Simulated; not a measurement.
The elements of this relaxed trial crystal are hidden behind letters.

```
lattice vectors (Å)
   3.1868   -3.9170    0.0000
   3.1868    3.9170    0.0000
  -0.9204    0.0000    5.2294
fractional positions
X 0.6741 0.6741 0.8433
X 0.3259 0.3259 0.1567
X 0.1899 0.8101 0.5000
X 0.8101 0.1899 0.5000
Z 0.0000 0.0000 0.0000
```

Computed with an electronic-structure code, DFT PBE, scalar-relativistic, plane waves, PAW. Settings of the last relaxation (5-atom cell): 420 eV, 8×8×8 k points, Gaussian smearing of 0.10 eV, no spin polarisation.

```
Space group                              : C2/m (No. 12)
Conventional cell                        : a = 6.374 Å, b = 7.834 Å, c = 5.310 Å, β = 100.0°
Volume per atom                          : 26.11 Å³
Density                                  : 6.05 g/cm³
Formation energy                         : −0.20 eV/atom
Gap on the 8×8×8 mesh of the 5-atom cell : 0 eV (a metal)
```

Energies are uncorrected and count from the elements' standard states at the same level.

Task: X is a p-block element of period 5 and Z is a p-block element of period 2. Which elements are they?

Result: X = In, Z = O, so the formula is In4O. Density times volume gives a mean mass of 6.05 × 26.11/1.6605 = 95.1 u per atom, and this set has 95.1 u. Among the elements that the hints allow, noble gases aside, only these give it. Around In on a site of symmetry m lie 1 O at 2.10 Å, 3 In at 3.00–3.12 Å and 2 In at 3.34 Å; around In on a site of symmetry 2 lie 3 In at 2.98–3.12 Å, 2 O at 3.04 Å and 4 In at 3.32–3.34 Å; around O lie 2 In at 2.10 Å and 4 In at 3.04 Å.

The cell is a metal run without spin; a magnetic state may lie lower. A structure relaxed within its symmetry needn't be a true minimum. Another cell of In4O relaxed alike, in I-43m, lies 99 meV/atom lower, so this cell isn't the stable form at this level.

Wall times with 5 atoms in the input, where recorded: PBE single point, 49 s; PBE cell relaxation (5 runs), 27 s to 30 min each. They ran on one thread of Intel Xeon at 2.5 GHz (Skylake/Cascade Lake). Launch command: `dft run input.yaml --threads 1 --pin off --max-ram 2560MiB --backend cpu --events-out ev --progress --plain --runs-dir out`. Each time covers all that its run computed. The hosts were shared, and the program was a development build.
